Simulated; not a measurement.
**NbW: projected density of states with r2SCAN0**

Crystal: NbW.

```
CELL_PARAMETERS angstrom
0.00000 2.67934 2.67934
2.67934 0.00000 2.67934
2.67934 2.67934 0.00000
ATOMIC_POSITIONS crystal
Nb 0.00000 0.00000 0.00000
W 0.50000 0.50000 0.50000
```

The cell was built by a generator and needn't be a form met in nature.

| Item | Value |
| --- | --- |
| Program | unnamed code |
| Task | projected density of states |
| Functional | r2SCAN0 |
| Potentials or basis | built-in PAW |
| Cutoff | 500 eV (not typed: the program's choice for these potentials) |
| k mesh | 5 × 5 × 5 |
| Occupations | fermi-dirac, width 0.05 eV |
| Spin | no spin polarisation |

```
Pressure                             : -6.1 GPa
Band gap on the k mesh               : none (metal or under the smearing width)
Density of states at the Fermi level : 0.55 states/eV per cell
```

Levels at points of the mesh, in eV from the Fermi level:
| k point | band 10 | band 11 | band 12 | band 13 | band 14 | band 15 | band 16 | band 17 | band 18 | band 19 |
| --- | --- | --- | --- | --- | --- | --- | --- | --- | --- | --- |
| (0.00, 0.00, 0.00) | -5.26 | -5.26 | -4.31 | -4.31 | -4.31 | 6.25 | 6.25 | 6.25 | 8.13 | 8.55 |

States per cell in windows of 1 eV (zero at the Fermi level; states under -8 eV left out):
```csv
from (eV),total,W 5d,Nb 4d,Nb 5s,W 6s,Nb 4p,W 5p
-8.0,0.20,0.01,0.01,0.09,0.07,0.00,0.00
-7.0,0.40,0.06,0.06,0.13,0.13,0.01,0.00
-6.0,1.62,0.54,0.56,0.19,0.28,0.02,0.01
-5.0,2.27,0.94,1.05,0.11,0.11,0.01,0.01
-4.0,2.24,1.22,0.92,0.04,0.02,0.01,0.01
-3.0,2.28,1.19,0.85,0.07,0.06,0.02,0.01
-2.0,1.54,0.74,0.63,0.05,0.03,0.01,0.01
-1.0,0.52,0.29,0.21,0.00,0.00,0.00,0.00
0.0,1.33,0.68,0.56,0.02,0.01,0.01,0.01
1.0,1.37,0.73,0.51,0.04,0.04,0.01,0.01
2.0,1.66,0.69,0.84,0.03,0.05,0.00,0.00
3.0,3.03,1.05,1.45,0.13,0.17,0.00,0.00
4.0,1.96,0.69,0.93,0.09,0.09,0.00,0.00
5.0,1.60,0.51,0.63,0.14,0.07,0.00,0.00
6.0,1.06,0.19,0.25,0.10,0.07,0.00,0.00
7.0,0.39,0.04,0.06,0.06,0.05,0.00,0.00
```

It took 39 s on 2 threads of Intel(R) Xeon(R) Platinum 8259CL CPU @ 2.50GHz (Skylake/Cascade Lake), on a shared host, peak memory 1.1 GiB.

Caveat: the k mesh is coarse (spacing up to 0.41 Å⁻¹), so the values aren't converged, least of all with exact exchange; the PAW data sets come from PBE, with cores solved anew for the run's functional, which leaves a small shift of forces and pressure; the thresholds are loose for stress. Spin-orbit coupling is left out, which matters for the levels of W.
